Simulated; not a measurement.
Theory: DFT PBE, scalar-relativistic, plane waves, PAW. Settings: cutoff 420 eV, Γ-centred meshes spaced at most about 0.3 Å⁻¹, and about 0.25 Å⁻¹ or finer for metals (2π included), Gaussian smearing. No spin polarisation.

Temperature and zero-point effects are left out.

Question: Which of these relaxed structures of Sn₂GeSe₃ is the lowest in energy?
A.

```xyz
6
Lattice="7.5533 0.0000 0.0000 -3.7766 6.5413 0.0000 0.0000 0.0000 3.6401" Properties=species:S:1:pos:R:3 pbc="T T T"
Sn    3.7766    2.1804    0.0000
Sn    0.0000    4.3609    0.0000
Ge    0.0000    0.0000    0.0000
Se   -1.8883    3.2707    1.8200
Se    3.7766    0.0000    1.8200
Se    1.8883    3.2707    1.8200
```

B.

```xyz
6
Lattice="-2.0924 2.9717 6.3072 2.0924 -2.9717 6.3072 2.0924 2.9717 -6.3072" Properties=species:S:1:pos:R:3 pbc="T T T"
Sn    0.0000    0.0000    4.1886
Sn    0.0000    0.0000    8.4257
Ge    0.0000    0.0000    0.0000
Se    0.0000    2.9717    4.3452
Se    0.0000    2.9717    0.0000
Se    2.0924    0.0000    1.9620
```

Answer: B. The other, A, lies 0.57 eV/atom higher. Forms: B Immm; A P6/mmm. Counting Ge or Se atoms around Sn (for each partner element, those within 1.25 times its shortest distance or 1.15 times the sum of covalent radii, where it is the nearest in units of that sum or under 1.3): B has Sn 6; A has Sn 6. Both come from invented guesses. The lowest form computed isn't among them: it has Sn and Ge ordered on rock salt sites, space group P-3m1 (No. 164), 26.1 Å³/atom and lies 5 meV/atom below the best shown.

Ge stands nearly free of neighbours here, and without spin polarisation the energy of such atoms comes out too high. Cells relaxed within their symmetry can be saddle points. Some types were kept out of the candidates beforehand, so the set may lack a known form.
